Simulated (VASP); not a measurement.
Write the native input for VASP 6.6.1 that does the following.

```yaml
Task: relaxation of cell and atoms
Functional: PBE
Potentials_or_basis: VASP PAW PBE potentials, release 64 (Ti_sv, Se)
Cutoff: 520 eV
k_mesh: 4 × 4 × 3
Occupations: gaussian, width 0.15 eV
Spin: no spin polarisation
Further_INCAR_settings: PREC = Normal; ALGO = Fast; EDIFF = 0.0001; IBRION = 2; EDIFFG = -0.08; NSW = 24; ISIF = 3
```

The structure of Ti2Se3 lies in POSCAR:

```
Ti2Se3
1.0
    4.5828145300      0.0000000000      0.0000000000
   -2.2914072600      3.9688338000      0.0000000000
    0.0000000000      0.0000000000      5.6842673000
Ti Se
2 3
Direct
    0.0000000000      0.0000000000      0.0000000000
    0.3333333300      0.6666666700      0.5000000000
    0.6666666700      0.3333333300      0.2422697800
    0.6666666700      0.3333333300      0.7577302200
    0.0000000000      0.0000000000      0.5000000000
```

The cell was built by a generator and needn't be a form met in nature.

These files were run (other wordings do the same):

INCAR

```
ALGO = Fast ; EDIFF = 1E-4
EDIFFG = -0.08 ; ENCUT = 520
GGA = PE ; IBRION = 2
ISIF = 3 ; ISMEAR = 0
LASPH = True ; LCHARG = False
LREAL = False ; LWAVE = False
NELM = 60 ; NSW = 24
PREC = Normal ; SIGMA = 0.15
```

KPOINTS

```
k-points
0
Gamma
  4 4 3
```

Potentials or basis: VASP PAW PBE potentials, release 64 (Ti_sv, Se).

The run is started by

```sh
$ cat potpaw_PBE.64/Ti_sv/POTCAR potpaw_PBE.64/Se/POTCAR > POTCAR
$ mpirun -np 1 vasp_std > vasp.out
```

Results of the run:

```yaml
Relaxed_volume: 23.51 Å³/atom
Relaxed_cell: a = 3.985 Å, b = 3.985 Å, c = 8.546 Å, α = 90.00°, β = 90.00°, γ = 120.00°
Space_group_after_relaxing_to_0.05_Å: P-6m2 (No. 187)
Energy_gained_by_relaxing: 273.2 meV/atom
Ionic_steps: 15
Pressure_after_relaxing: 0.2 GPa
Largest_force_after_relaxing: 0.030 eV/Å
Band_gap_on_the_k_mesh: none (metal or under the smearing width)
```

Caveat: the k mesh is coarse (spacing up to 0.40 Å⁻¹), so the values aren't converged; the relaxation stopped at a loose force limit of 0.08 eV/Å, so its end isn't a converged minimum.

It took 6 min on 1 thread of Intel(R) Xeon(R) Platinum 8488C (Sapphire Rapids), on a shared host, peak memory 0.17 GiB.
